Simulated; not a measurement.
**CdO: properties of a relaxed candidate**

Aim: for this structure of CdO, fit an equation of state.

Computed with an electronic-structure code (DFT PBE, scalar-relativistic, plane waves, PAW, unless a step's input says otherwise).

### 1 The starting structure

Symmetry: P6_3mc, No. 186, hexagonal system. Conventional cell: a = 3.646 Å, b = 3.646 Å, c = 11.756 Å, α = 90.00°, β = 90.00°, γ = 120.00°. Cd (site symmetry 3m) is surrounded by 4 O at 2.22 Å. Cd (site symmetry 3m) is surrounded by 4 O at 2.22 to 2.23 Å. Around O (site symmetry 3m) lie 4 Cd at 2.22 Å. Around O (site symmetry 3m) lie 4 Cd at 2.22 to 2.23 Å.

Structure file:

```xyz
8
Lattice="3.6460 0.0000 0.0000 -1.8230 3.1575 0.0000 0.0000 0.0000 11.7559" Properties=species:S:1:pos:R:3 pbc="T T T"
Cd    1.8230    1.0525    9.9298
Cd    0.0000    2.1050    4.0519
Cd    0.0000    0.0000    6.9941
Cd    0.0000    0.0000    1.1161
O     1.8230    1.0525    7.7050
O     0.0000    2.1050    1.8271
O     0.0000    0.0000    4.7608
O     0.0000    0.0000   10.6387
```

The cell was relaxed beforehand at this level, from a generated guess; it is a trial structure. At a tolerance of 0.05 Å it has space group P6_3mc (No. 186); it has 16.92 Å³/atom, an uncorrected energy of -1.00 eV/atom over the elements and, on its mesh, gap none (metal).

### 2 Point at V/V0 = 0.97

Input file input.yaml:

```yaml
crystal:
  lattice:
    - [3.6091417104, 0.0, 0.0]
    - [-1.8045708552, 3.125608407, 0.0]
    - [0.0, 0.0, 11.6371176]
  atoms:
    - { symbol: Cd, position: [0.6666666667, 0.3333333333, 0.844667] }
    - { symbol: Cd, position: [0.3333333333, 0.6666666667, 0.344667] }
    - { symbol: Cd, position: [0.0, 0.0, 0.594944] }
    - { symbol: Cd, position: [0.0, 0.0, 0.094944] }
    - { symbol: O, position: [0.6666666667, 0.3333333333, 0.655421] }
    - { symbol: O, position: [0.3333333333, 0.6666666667, 0.155421] }
    - { symbol: O, position: [0.0, 0.0, 0.404968] }
    - { symbol: O, position: [0.0, 0.0, 0.904968] }
basis:
  ecutwfc: 420
kpoints:
  mp_grid: { grid: [12, 12, 4] }
hamiltonian:
  xc: pbe
scf:
  occupations: { method: gaussian, width: 0.1 }
output:
  forces: true
  stress: true
  eigenvalues: true
relax:
  adjacent_minimum: "off"
  f_tol: 0.01
  max_steps: 30
  cell: { stress_tol: 0.1, fix: [volume] }
```

Run with:

```console
dft run input.yaml --threads 4 --pin off --max-ram 8192MiB --backend cpu --events-out ev --progress --plain --runs-dir out
```

The log of the run (excerpt; [...] marks lines left out):

```text
Warning: RAYON_NUM_THREADS=4 ignored (pool sized by the plan → 4); use --threads N
[...]
Pseudopotentials: kind: paw
Pseudopotential: Cd, paw, valence charge 20, recommended cutoff 420 eV (normal), Cd.paw
Pseudopotential: O, paw, valence charge 6, recommended cutoff 420 eV (normal), O.paw
Functional definition: PBE
[...]
Crystal: 8 atoms, lattice volume = 131.276 Å³
Basis set: ecut = 420 eV, 2523 PW (Γ), exchange–correlation on 50×50×160 points (8 copies of the dense FFT grid, shifted against one another)
Bands: 63, of which v1, the nominal top of the filled ones, is band 52 counted from 1 (51 counted from 0)
Symmetry: 12 space group operations
Space group: P63mc (ITA 186), of the structure as read, at distance tolerance 5.1e-5 Å
[...]
  F+E_penalty+E_count = -35285.65620268 eV   max|allowed force component| = 7.170e-3 eV/Å   (the final SCF, on the basis selected at the relaxed cell)
  cell:  # Å, volume = 131.2756 Å³
    - [3.6091417103628074, 0.0, 0.0]
    - [-1.8045708551814037, 3.12560840703221, 0.0]
    - [0.0, 0.0, 11.6371176]
  atoms:
    - { symbol: Cd, position: [0.6666666666666667, 0.33333333333333337, 0.844667] }
    - { symbol: Cd, position: [0.33333333333333337, 0.6666666666666669, 0.34466700000000006] }
    - { symbol: Cd, position: [0.0, 0.0, 0.594944] }
    - { symbol: Cd, position: [0.0, 0.0, 0.094944] }
    - { symbol: O, position: [0.6666666666666667, 0.33333333333333337, 0.655421] }
    - { symbol: O, position: [0.33333333333333337, 0.6666666666666669, 0.155421] }
    - { symbol: O, position: [0.0, 0.0, 0.404968] }
    - { symbol: O, position: [0.0, 0.0, 0.9049680000000001] }
```

Wall time 25 s (4 threads of Arm Neoverse V2, shared host); peak memory 0.64 GiB.

Relaxation path:

| step | E - E(step 1) (eV/cell) | largest force component (eV/Å) | pressure (GPa) | volume (Å³) |
| --- | --- | --- | --- | --- |
| 1 | 0.0000 | 0.0071 | 3.03 | 131.28 |
| 2 | 0.0000 | 0.0072 | 3.03 | 131.28 |

Step 1 is the start. Step 2 repeats the geometry before it on a plane-wave basis chosen anew for that cell, so its energy need not be comparable with the rows above.

|  | before | after | change |
| --- | --- | --- | --- |
| a (Å) | 3.609 | 3.609 | 0.0 % |
| b (Å) | 3.609 | 3.609 | 0.0 % |
| c (Å) | 11.637 | 11.637 | 0.0 % |
| volume (Å³/atom) | 16.41 | 16.41 | 0.0 % |
| shortest distance (Å) | 2.199 | 2.199 | 0.0 % |
| space group (0.01 Å) | P6_3mc | P6_3mc | same |

Forces and stress were held to the start's 12 operations: a distortion of lower symmetry was not tested.

### 3 Variant: preconditioner ldos, lower_state_search standard

input.yaml: that of step 2 with these lines changed.

```diff
@@ -22,6 +22,8 @@
   occupations: { method: gaussian, width: 0.1 }
+  mixing: { preconditioner: ldos }
+  lower_state_search: standard
 output:
   forces: true
+  eigenvalues: true
   stress: true
-  eigenvalues: true
 relax:
```

Run with:

```console
dft run input.yaml --threads 4 --pin off --max-ram 8192MiB --backend cpu --events-out ev --progress --plain --runs-dir out
```

The log of the run (excerpt; [...] marks lines left out):

```text
Warning: RAYON_NUM_THREADS=4 ignored (pool sized by the plan → 4); use --threads N
[...]
[... 4 set-up lines as earlier in the session ...]
[...]
Crystal: 8 atoms, lattice volume = 131.276 Å³
[...]
  atoms:
    - { symbol: Cd, position: [0.6666666666666667, 0.33333333333333337, 0.844667] }
    - { symbol: Cd, position: [0.33333333333333337, 0.6666666666666669, 0.34466700000000006] }
    - { symbol: Cd, position: [0.0, 0.0, 0.594944] }
    - { symbol: Cd, position: [0.0, 0.0, 0.094944] }
    - { symbol: O, position: [0.6666666666666667, 0.33333333333333337, 0.655421] }
    - { symbol: O, position: [0.33333333333333337, 0.6666666666666669, 0.155421] }
    - { symbol: O, position: [0.0, 0.0, 0.404968] }
    - { symbol: O, position: [0.0, 0.0, 0.9049680000000001] }
```

It took 25 s on 4 threads of Arm Neoverse V2, shared host; peak memory 0.64 GiB.

| run | ending | energy change | pressure (GPa) | gap (eV) | force (eV/Å) | cycles | time |
| --- | --- | --- | --- | --- | --- | --- | --- |
| step 2 | converged | 0 | 3.0 | 0.00 | 0.01 | - | 25 s |
| variant | converged | 0.0 meV/atom | 3.0 | 0.00 | 0.01 | - | 25 s |

The changed input (mixing and search for lower states) leaves the energy the same to the digits printed.

### 4 The cell scaled to 1.03 of its volume

input.yaml: that of step 2 with these lines changed.

```diff
@@ -2,5 +2,5 @@
   lattice:
-    - [3.6091417104, 0.0, 0.0]
-    - [-1.8045708552, 3.125608407, 0.0]
-    - [0.0, 0.0, 11.6371176]
+    - [3.6820733136, 0.0, 0.0]
+    - [-1.8410366568, 3.1887690281, 0.0]
+    - [0.0, 0.0, 11.8722742415]
   atoms:
```

Run with:

```console
dft run input.yaml --threads 4 --pin off --max-ram 8192MiB --backend cpu --events-out ev --progress --plain --runs-dir out
```

The log of the run:

```text
Warning: RAYON_NUM_THREADS=4 ignored (pool sized by the plan → 4); use --threads N
Engine: dft, aarch64-unknown-linux-gnu
[... 4 set-up lines as earlier in the session ...]
  parameter kappa = 0.804
  parameter beta = 0.06672455060314922
  exchange = pbe_x(kappa = kappa, mu = beta*pi^2/3)
  correlation = pbe_c(beta = beta)
Crystal: 8 atoms, lattice volume = 139.396 Å³
Basis set: ecut = 420 eV, 2751 PW (Γ), exchange–correlation on 50×50×160 points (8 copies of the dense FFT grid, shifted against one another)
Bands: 63, of which v1, the nominal top of the filled ones, is band 52 counted from 1 (51 counted from 0)
[... 1 set-up line as earlier in the session ...]
Space group: P63mc (ITA 186), of the structure as read, at distance tolerance 5.2e-5 Å
k-points: 57 of 576 (time reversal used)
Non-local potential: Cd, projectors of the file, l = 0: 3, l = 1: 2, l = 2: 2, l = 3: 1
Non-local potential: O, projectors of the file, l = 0: 2, l = 1: 2, l = 2: 1
PAW form: soft (Blöchl's): semilocal exchange-correlation on the pseudo side does not see the compensation charge
PAW one-centre angular grid: Cd, 590 points (default); XC on 64 Gauss nodes
PAW one-centre angular grid: O, 110 points (default); XC on 64 Gauss nodes
Initial density: superposition of atomic densities (neutral atoms: chi_scale 0, normalization atom), corrected by the library's trained network
Initial wavefunctions: pseudopotential atomic-orbital guess
Functional: x = pbe(κ = 0.804, μ = 0.2195149727645171), c = pbe(β = 0.06672455060314922)
SCF iter   1: F=—  HF=-35285.657367 eV  |F-HF|=—  |Δ(HF+E_count)|=         —  Δρ=9.43e-4  dr2=8.07e-4  ethr=1.77e-3  ⟨swp⟩=5.6  Hψ=12227  notcnv=0  defer=49
preconditioner: auto → Resta (q_TF=auto, 2.598 Å⁻¹)  ε∞=5.4  [insulator: Δε(μ)=0.388 eV  Ē_g=12.703 eV  σ=0.100 eV  W_gap=0.91  n_scr=50 (ndim 8)  ℏωp=26.7 eV  f_vac=0.150  D(μ)=0.11/eV (n_scr^D=0)  ε∞_Penn≈5.4]
SCF iter   2: F=—  HF=-35285.660180 eV  |F-HF|=—  |Δ(HF+E_count)|=   2.81e-3  Δρ=4.80e-4  dr2=1.63e-4  ethr=7.76e-7  ⟨swp⟩=2.8  Hψ=7146  notcnv=0  defer=60
SCF iter   3: F=—  HF=-35285.660442 eV  |F-HF|=—  |Δ(HF+E_count)|=   2.62e-4  Δρ=2.62e-4  dr2=6.96e-5  ethr=1.57e-7  ⟨swp⟩=2.0  Hψ=4880  notcnv=0  defer=60
SCF iter   4: F=—  HF=-35285.660396 eV  |F-HF|=—  |Δ(HF+E_count)|=   4.54e-5  Δρ=1.15e-4  dr2=1.76e-5  ethr=6.69e-8  ⟨swp⟩=2.0  Hψ=5380  notcnv=0  defer=60
SCF iter   5: F=—  HF=-35285.660401 eV  |F-HF|=—  |Δ(HF+E_count)|=   4.34e-6  Δρ=3.63e-5  dr2=1.93e-6  ethr=1.69e-8  ⟨swp⟩=2.0  Hψ=5266  notcnv=0  defer=60
SCF iter   6: F=—  HF=-35285.660403 eV  |F-HF|=—  |Δ(HF+E_count)|=   2.88e-6  Δρ=2.79e-5  dr2=9.33e-7  ethr=1.85e-9  ⟨swp⟩=2.0  Hψ=5380  notcnv=0  defer=60
SCF iter   7: F=-35285.660404 eV  HF=-35285.660403 eV  |F-HF|=8.67e-8  |Δ(HF+E_count)|=   9.42e-9  Δρ=5.79e-6  dr2=4.49e-8  ethr=9.62e-11  ⟨swp⟩=6.6  Hψ=14961  notcnv=0
SCF 1 converged in 7 iterations: F = -35285.660404 eV  dr2 = 4.49e-8
relax step   1: F+E_penalty+E_count = -35285.66040351 eV  Δ(F+E_penalty+E_count) = +0.000e0 eV  max|allowed force component| = 9.168e-3 eV/Å  Δτ_max = 0.0000 Å  P = -2.544 GPa  Ω = 139.396 Å³  fix = [volume]  reactions: volume -2.544 GPa  (7 SCF iters, dr2 threshold 1.00e-7 eV, accepted)
Initial density: handed on by an earlier stage of this run
Initial wavefunctions: pseudopotential atomic-orbital guess (no wavefunctions were taken with the density)
iter 1 solved again at ethr=1.09e-7 eV; its pass at ethr=3.10e-3 eV (dr2=1.14e-4 eV) is discarded
SCF iter   1: F=—  HF=-35285.660551 eV  |F-HF|=—  |Δ(HF+E_count)|=         —  Δρ=1.21e-5  dr2=8.51e-8  ethr=1.09e-7  ⟨swp⟩=3.0  Hψ=20256  notcnv=0
preconditioner: auto → Resta (q_TF=auto, 2.598 Å⁻¹)  ε∞=5.4  [insulator: Δε(μ)=0.391 eV  Ē_g=12.700 eV  σ=0.100 eV  W_gap=0.91  n_scr=50 (ndim 8)  ℏωp=26.7 eV  f_vac=0.150  D(μ)=0.11/eV (n_scr^D=0)  ε∞_Penn≈5.4]
SCF iter   2: F=—  HF=-35285.660403 eV  |F-HF|=—  |Δ(HF+E_count)|=   1.47e-4  Δρ=4.96e-6  dr2=2.58e-8  ethr=8.19e-11  ⟨swp⟩=3.0  Hψ=8253  notcnv=0
SCF iter   3: F=—  HF=-35285.660404 eV  |F-HF|=—  |Δ(HF+E_count)|=   2.92e-8  Δρ=3.14e-6  dr2=1.39e-8  ethr=2.48e-11  ⟨swp⟩=2.0  Hψ=3898  notcnv=0
SCF iter   4: F=—  HF=-35285.660404 eV  |F-HF|=—  |Δ(HF+E_count)|=   3.18e-8  Δρ=2.85e-6  dr2=9.63e-9  ethr=1.34e-11  ⟨swp⟩=2.0  Hψ=5638  notcnv=0
SCF iter   5: F=—  HF=-35285.660404 eV  |F-HF|=—  |Δ(HF+E_count)|=   1.17e-9  Δρ=1.20e-6  dr2=6.35e-10  ethr=9.26e-12  ⟨swp⟩=2.0  Hψ=4540  notcnv=0
SCF iter   6: F=-35285.660404 eV  HF=-35285.660404 eV  |F-HF|=5.82e-11  |Δ(HF+E_count)|=  9.31e-10  Δρ=5.59e-7  dr2=1.93e-10  ethr=1.00e-12  ⟨swp⟩=4.1  Hψ=10241  notcnv=0
SCF 2 converged in 6 iterations: F = -35285.660404 eV  dr2 = 1.93e-10
relax step   2: F+E_penalty+E_count = -35285.66040353 eV  Δ(F+E_penalty+E_count) = -2.066e-8 eV  max|allowed force component| = 9.157e-3 eV/Å  Δτ_max = 0.0000 Å  P = -2.544 GPa  Ω = 139.396 Å³  fix = [volume]  reactions: volume -2.544 GPa  stress off target by 3.32e-2 GPa on what of the cell is left free  SCF on the basis re-selected at this cell (its energy is not comparable with the rows above)  (6 SCF iters)
basis re-selected at this cell: Δ(F+E_penalty+E_count) = -2.066e-8 eV, ΔP = -0.000 GPa vs the last step (what re-selecting the basis moved, of the pressure what is left beyond the Pulay correction that the steps carried, after the strain that the cell walked since its last selection, with what the two solves' SCF thresholds leave and, on support functions, any second-order correction that the steps lacked; it is no measure of the basis error at this ecutwfc). This SCF's stress stands 3.32e-2 GPa from its target on what of the cell is left free (relax.cell.stress_tol is 1.00e-1 GPa) and its largest allowed force component is 9.16e-3 eV/Å (relax.f_tol is 1.00e-2 eV/Å): within both
SCF converged after 6 iterations
Free energy (F): -35285.660404 eV
Harris-Foulkes:  -35285.660404 eV  (|F-HF|=5.82e-11)
Internal energy: -35285.659845 eV  (E = F + TS)
E sigma→0 (E₀):  -35285.660124 eV
Entropy (-TS):   -0.000558 eV (-0.070 meV/atom)
Fermi energy:    7.940770 eV
--- Per-component energies (eV) ---
  E_band       = -1874.690529
  E_kinetic    = 2709.462467
  E_local      = -15040.633502  (includes V_loc(G=0)·N_el)
  E_nonlocal   = 332.981180
  E_hartree    = 6845.123011
  E_xc         = -996.776686
  E_vxc        = -1255.844737  (∫ρ·V_xc dr)
  E_paw        = -16969.643660  (= ΣΔE_a)
  E_vpaw       = -2310.911010  (= ΣTr[D̂ρ^β])
  E_aug_tail   = 0.009358  (compensation charges beyond the density's cutoff)
  E_ewald      = -12166.182014
  E_smearing   = -0.000558  (= −TS)
  E_closure    = -0.000000  (closes the sum)
  Σ components = -35285.660404   (vs F -35285.660404, Δ=0.00e0)
--- Forces (eV/Å), atoms counted from 1 ---
  atom   1  Cd     0.00000000     0.00000000    -0.00915224
  atom   2  Cd    -0.00000000    -0.00000000    -0.00915224
  atom   3  Cd     0.00000000    -0.00000000     0.00183203
  atom   4  Cd     0.00000000     0.00000000     0.00183203
  atom   5  O      0.00000000    -0.00000000     0.00609597
  atom   6  O     -0.00000000     0.00000000     0.00609597
  atom   7  O     -0.00000000    -0.00000000     0.00124334
  atom   8  O      0.00000000     0.00000000     0.00124334
  max |Σ_I F_I| component: 3.82e-5 eV/Å
--- Stress (GPa, compression-positive) ---
       -2.561052       0.000000       0.000000
        0.000000      -2.561052      -0.000000
        0.000000      -0.000000      -2.511237
  P = ⅓ Tr σ = -2.5444 GPa (-25.444 kbar)
--- Band table (eV; the first three rows and the last of 57) ---
  k-point 0: bands = ["-92.2965", "-92.2965", "-92.2875", "-92.2875", "-53.3917", "-53.3913", "-53.3831", "-53.3831", "-53.3831", "-53.3831", "-53.3801", "-53.3797", "-53.3751", "-53.3751", "-53.3751", "-53.3751", "-8.6466", "-8.5303", "-8.5145", "-8.4046", "1.0241", "1.0241", "1.0447", "1.0948", "1.0948", "1.1335", "1.1335", "1.1905", "1.1905", "1.2756", "1.2814", "1.7137", "1.7137", "1.7422", "1.7422", "1.8097", "1.8097", "1.8648", "1.8648", "1.9864", "4.1545", "5.7297", "5.7412", "7.2648", "7.2648", "7.5539", "7.5539", "7.5693", "7.5693", "7.6159", "7.8192", "7.8475", "7.8475", "9.9305", "10.0522", "11.8511", "14.1743", "16.4076", "16.6015", "19.3921", "19.3921", "19.5120", "19.5120"]
  k-point 1: bands = ["-92.2965", "-92.2965", "-92.2875", "-92.2875", "-53.3916", "-53.3913", "-53.3831", "-53.3831", "-53.3831", "-53.3831", "-53.3800", "-53.3797", "-53.3751", "-53.3751", "-53.3751", "-53.3751", "-8.6370", "-8.5698", "-8.4759", "-8.4133", "1.0315", "1.0315", "1.0542", "1.0777", "1.0777", "1.1483", "1.1483", "1.1577", "1.1848", "1.1848", "1.4566", "1.7178", "1.7178", "1.7377", "1.7377", "1.8185", "1.8185", "1.8572", "1.8572", "1.8907", "4.3129", "5.2060", "6.2538", "7.2227", "7.2881", "7.2881", "7.4492", "7.4492", "7.6726", "7.6726", "7.8261", "7.8261", "8.2381", "9.3708", "10.6144", "11.6570", "14.3845", "15.6248", "17.5186", "19.4145", "19.4145", "19.5039", "19.5039"]
  k-point 2: bands = ["-92.2965", "-92.2965", "-92.2875", "-92.2875", "-53.3915", "-53.3915", "-53.3831", "-53.3831", "-53.3831", "-53.3831", "-53.3799", "-53.3799", "-53.3751", "-53.3751", "-53.3751", "-53.3751", "-8.6098", "-8.6098", "-8.4382", "-8.4382", "1.0515", "1.0515", "1.0515", "1.0515", "1.0876", "1.0876", "1.1693", "1.1693", "1.1693", "1.1693", "1.6783", "1.6783", "1.7275", "1.7275", "1.7275", "1.7275", "1.8385", "1.8385", "1.8385", "1.8385", "4.7056", "4.7056", "6.7477", "6.7477", "7.3532", "7.3532", "7.3532", "7.3532", "7.7651", "7.7651", "7.7651", "7.7651", "8.7829", "8.7829", "11.1938", "11.1938", "14.9082", "14.9082", "18.5998", "18.5998", "19.4654", "19.4654", "19.4654"]
  k-point 56: bands = ["-92.2964", "-92.2964", "-92.2874", "-92.2874", "-53.3910", "-53.3910", "-53.3855", "-53.3855", "-53.3851", "-53.3851", "-53.3796", "-53.3796", "-53.3773", "-53.3773", "-53.3770", "-53.3770", "-8.3640", "-8.3640", "-8.3474", "-8.3474", "1.1585", "1.1585", "1.3705", "1.3705", "1.4100", "1.4100", "1.4633", "1.4633", "1.6948", "1.6948", "1.6957", "1.6957", "1.7319", "1.7319", "1.8083", "1.8083", "2.1896", "2.1896", "2.2063", "2.2063", "4.6339", "4.6339", "4.8160", "4.8160", "5.6197", "5.6197", "6.1749", "6.1749", "6.7027", "6.7027", "6.8373", "6.8373", "13.6956", "13.6956", "13.7249", "13.7249", "14.5232", "14.5232", "14.8316", "14.8316", "15.8379", "15.8379", "16.3218"]
--- Relaxed structure (1 steps of the walk, 1 accepted, 1 SCFs on fresh bases) ---
  F+E_penalty+E_count = -35285.66040353 eV   max|allowed force component| = 9.157e-3 eV/Å   (the final SCF, on the basis selected at the relaxed cell)
  cell:  # Å, volume = 139.3957 Å³
    - [3.6820733135570762, 0.0, 0.0]
    - [-1.8410366567785381, 3.188769028137173, 0.0]
    - [0.0, 0.0, 11.8722742415]
  atoms:
    - { symbol: Cd, position: [0.6666666666666667, 0.3333333333333333, 0.8446670000000001] }
    - { symbol: Cd, position: [0.3333333333333333, 0.6666666666666667, 0.344667] }
    - { symbol: Cd, position: [0.0, 0.0, 0.594944] }
    - { symbol: Cd, position: [0.0, 0.0, 0.094944] }
    - { symbol: O, position: [0.6666666666666667, 0.3333333333333333, 0.655421] }
    - { symbol: O, position: [0.3333333333333333, 0.6666666666666667, 0.155421] }
    - { symbol: O, position: [0.0, 0.0, 0.404968] }
    - { symbol: O, position: [0.0, 0.0, 0.9049679999999999] }
```

Run time: 24 s. Hardware: 4 threads of Arm Neoverse V2, shared host; peak memory 0.67 GiB.

The steps of the relaxation:

| step | E - E(step 1) (eV/cell) | largest force component (eV/Å) | pressure (GPa) | volume (Å³) |
| --- | --- | --- | --- | --- |
| 1 | 0.0000 | 0.0092 | -2.54 | 139.40 |
| 2 | 0.0000 | 0.0092 | -2.54 | 139.40 |

Step 1 is the start. Step 2 repeats the geometry before it on a plane-wave basis chosen anew for that cell, so its energy need not be comparable with the rows above.

|  | before | after | change |
| --- | --- | --- | --- |
| a (Å) | 3.682 | 3.682 | 0.0 % |
| b (Å) | 3.682 | 3.682 | 0.0 % |
| c (Å) | 11.872 | 11.872 | 0.0 % |
| volume (Å³/atom) | 17.42 | 17.42 | 0.0 % |
| shortest distance (Å) | 2.243 | 2.243 | 0.0 % |
| space group (0.01 Å) | P6_3mc | P6_3mc | same |

The run keeps the 12 symmetry operations of the start, so it could not have lowered the symmetry.

[end of part 1 of 4]
